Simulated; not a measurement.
Trial structure of SiSn2, not yet relaxed:

```
Si Sn
1.0
     4.06678    0.00000    0.00000
    -2.03339    3.52193    0.00000
     0.00000    0.00000    9.96153
Si Sn
2 4
Direct
  0.66667 0.33333 0.20833
  0.33333 0.66667 0.79167
  0.33333 0.66667 0.54167
  0.00000 0.00000 0.87500
  0.66667 0.33333 0.45833
  0.00000 0.00000 0.12500
```

Theory: DFT PBE, scalar-relativistic, plane waves, PAW. Plane waves to 420 eV, a k mesh through Γ of 6×6×2 on the computed 6-atom cell and Gaussian smearing (0.10 eV); no spin polarisation.

The zero of energy is the elements' standard structures at the same level; no fitted shifts are applied. The references include grey tin.

Q: What does a single point on this coarse mesh give?

A: The pressure is 23.5 GPa (the mean over three directions, positive in compression), the largest force is 2.47 eV/Å, and the energy is +0.60 eV/atom against the elements. The shortest distance is 2.49 Å.

Q: How much does it gain on relaxing, and where does it end?

A: Relaxing gains about 0.46 eV/atom (the start's value is from the coarse mesh, so the gain is rough) in 10 ionic steps and ends at +0.14 eV/atom on the finer mesh. The symmetry stays P-3m1 (No. 164). The volume per atom grows by 29.5 %, from 23.8 to 30.8 Å³. The shortest distance goes from 2.49 Å (Si–Sn and Sn–Sn) to 2.62 Å (Si–Sn). Conventional cell: a = 4.423 Å, c = 10.902 Å. Si is surrounded by 4 Sn at 2.62–2.68 Å; around Sn on its first site lie 1 Si at 2.62 Å and 3 Sn at 2.79 Å; around Sn on its second site lie 3 Si at 2.68 Å and 1 Sn at 2.89 Å.

The last run used a 12×12×4 mesh (in the run's order of axes) for its 6-atom cell and Gaussian smearing of 0.10 eV. The relaxation can't lower the symmetry of the start. Symmetry constrained the relaxation, so the result can be a saddle point. Another cell of SiSn2 relaxed alike, in P-3m1, lies 27 meV/atom lower, so this cell isn't the stable form at this level.

Wall-clock times with 6 atoms in the input, where recorded: PBE single point, 4.7 s; PBE cell relaxation (3 runs), 34 s to 2.4 min each. They ran on one thread of Intel Xeon at 2.7 GHz. Launch command: `dft run input.yaml --threads 1 --pin off --max-ram 2560MiB --backend cpu --events-out ev --progress --plain --runs-dir out`. This isn't a like-for-like benchmark. The hosts were shared with other jobs. The program was a development build.
